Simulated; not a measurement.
The cell below belongs to a search over invented structures; it isn't taken from experiment.

Input and command of a plane-wave DFT calculation:

```yaml
crystal:
  lattice:
    - [5.16212486, 0.0, 0.0]
    - [-2.58106243, 4.47053126, 0.0]
    - [0.0, 0.0, 6.88491548]
  atoms:
    - { symbol: In, position: [0.0, 0.0, 0.30363384] }
    - { symbol: In, position: [0.0, 0.0, 0.69636616] }
    - { symbol: Ga, position: [0.0, 0.0, 0.0] }
    - { symbol: As, position: [0.34057739, 0.0, 0.0] }
    - { symbol: As, position: [0.0, 0.34057739, 0.0] }
    - { symbol: As, position: [0.65942261, 0.65942261, 0.0] }
basis:
  ecutwfc: 420
kpoints:
  mp_grid: { grid: [6, 6, 4] }
hamiltonian:
  xc: pbe
scf:
  occupations: { method: gaussian, width: 0.1 }
  lower_state_search: "off"
output:
  forces: true
  stress: true
  eigenvalues: true
relax:
  adjacent_minimum: "off"
  f_tol: 0.04
  max_steps: 70
  cell: { stress_tol: 0.4 }
```

```bash
dft run input.yaml --threads 1 --pin off --max-ram 2560MiB --backend cpu --events-out ev --progress --plain --runs-dir out
```

Processor: Intel(R) Xeon(R) 6975P-C (Granite Rapids), 1 thread, on a host shared with other jobs.

Task: How long does it run, and how much memory does it take?

Result: About 2 min, peak memory 0.6 GiB. It solves 51 bands at 21 k points (after reduction by symmetry) with about 4879 plane waves (on the last cell), in 92 SCF iterations over 13 ionic steps.
